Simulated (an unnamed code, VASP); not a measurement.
**RbCl in VASP and in the unnamed code**

```xyz
2
Lattice="0.0000 3.4146 3.3058 3.4146 0.0000 3.3058 3.4146 3.4146 0.0000" Properties=species:S:1:pos:R:3 pbc="T T T"
Rb    0.0000    0.0000    0.0000
Cl    3.4146    3.4146    3.3058
```

Change from the starting cell: biaxial_xy strain +3.3%.

Alike in both runs: task single point; functional HSE06; k mesh 4 × 4 × 4; no spin polarisation.

```csv
,VASP,unnamed code
version,VASP 6.6.1,unnamed code
potentials or method,"VASP PAW PBE potentials, release 64 (Rb_sv, Cl)","plane waves, PAW"
plane-wave cutoff (eV),520,420
occupations,"gaussian, width 0.01 eV",fixed
valence electrons in the cell,16,16
```

```tsv
	VASP	unnamed code	unnamed code less VASP
gap on the k mesh at the Fermi level (eV)	6.01	6.02	+0.001
pressure (GPa)	-0.5	-0.5	0.00
largest component of the traceless stress (GPa)	0.52	0.51	-0.007
```

The unnamed code warned: «stress_exchange_threshold_loose».

Caveats: the PAW data sets were made with another functional, which shifts forces and pressure a little (VASP).
